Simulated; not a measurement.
## 4 guesses for NbCrCl and where they end

These are results of DFT PBE, scalar-relativistic, plane waves, PAW, not measurements. All cells share a 420 eV cutoff and Γ-centred k meshes spaced at most about 0.3 Å⁻¹ (about 0.25 or finer for metals, 2π included). Collinear spin in cells that started with moments and kept them past the coarse steps, no spin elsewhere.

Each guess was relaxed in cell and atoms at zero pressure, within the symmetry of its start. Temperature and zero-point effects are left out. Coordination counts Cl atoms around Cr and Nb (those within 1.25 times the shortest such distance or 1.15 times the sum of covalent radii, 1.27 where that leaves under three; the shortest distance is added where it exceeds 1.18 times the sum of covalent radii).

```tsv
guess	made from	start group	V start (Å³/atom)	end group	V end (Å³/atom)	coordination at the end	gap on mesh (eV)	largest moment (μB)	E over the lowest end (meV/atom)
1	SrAlGe type	P-6m2	22.1	P-6m2	16.2	Nb 6, Cr 6 from 2.9 Å	0	-	495
2	random cell	P4/mmm	35.8	P4/mmm	21.7	Nb 2, Cr 8 from 3.5 Å	0	2.9	0
3	HoCuSi type	P6_3/mmc	19.5	?	?	?	?	?	?
4	CeSiAg type	P-6m2	19.3	P-6m2	17.5	Nb 6, Cr 6 from 3.0 Å	0	2.9	391
```

Guess 3 as it starts:

```cif
data_structure
_symmetry_space_group_name_H-M 'P 1'
_symmetry_Int_Tables_number 1
_cell_length_a 4.1986
_cell_length_b 4.1986
_cell_length_c 7.6516
_cell_angle_alpha 90.000
_cell_angle_beta 90.000
_cell_angle_gamma 120.000
_cell_volume 116.81
loop_
_atom_site_label
_atom_site_type_symbol
_atom_site_fract_x
_atom_site_fract_y
_atom_site_fract_z
_atom_site_occupancy
Nb1 Nb 0.66667 0.33333 0.25000 1
Nb2 Nb 0.33333 0.66667 0.75000 1
Cr1 Cr 0.33333 0.66667 0.25000 1
Cr2 Cr 0.66667 0.33333 0.75000 1
Cl1 Cl 0.00000 0.00000 0.50000 1
Cl2 Cl 0.00000 0.00000 0.00000 1
```

Question: Fill in the missing row: what does this guess relax into, and where does it rank?

Answer: It ends in space group P6_3/mmc (No. 194), with a = 4.546 Å, c = 5.682 Å, 16.9 Å³/atom and no gap, with moments up to 2.6 μB. It lies 0.35 eV/atom over the lowest end, above guess 2 and below guess 4. Counting Cl atoms around Cr and Nb, this end has Nb 6, Cr 6 from 3.0 Å and the lowest (guess 2) has Nb 2, Cr 8 from 3.5 Å.

```
Nb Cr Cl
1.0
     4.54595    0.00000    0.00000
    -2.27297    3.93691    0.00000
     0.00000    0.00000    5.68185
Nb Cr Cl
2 2 2
Direct
  0.66667 0.33333 0.25000
  0.33333 0.66667 0.75000
  0.33333 0.66667 0.25000
  0.66667 0.33333 0.75000
  0.00000 0.00000 0.50000
  0.00000 0.00000 0.00000
```

Formation energies are uncorrected and refer to the elements' standard structures at the same level (Cl₂ as a molecule).

Question: Is the lowest end bound against the elements?

Answer: No: its formation energy is +0.52 eV/atom. The separate elements lie lower, so it is unstable against them.

No Hubbard U is applied to the 3d shell of Cr. The magnetic state reached may not be the lowest. Trial moments died out on the coarse mesh in P-6m2; another magnetic start might hold. Cells relaxed within their symmetry can be saddle points. A lower structure may well exist outside this small set. Some types were kept out of the candidates beforehand, so the set may lack a known form.

Wall-clock times, where recorded: PBE single point (3 atoms), 23 s; PBE cell relaxation (4 runs, 3 to 6 atoms), 2.2 to 6.6 min each. They ran on one thread of Arm Neoverse N1. Launch command: `dft run input.yaml --threads 1 --pin off --max-ram 2560MiB --backend cpu --events-out ev --progress --plain --runs-dir out`. The times give a sense of scale, and aren't a controlled comparison. The hosts were shared, so the times are rough. The program was a development build.
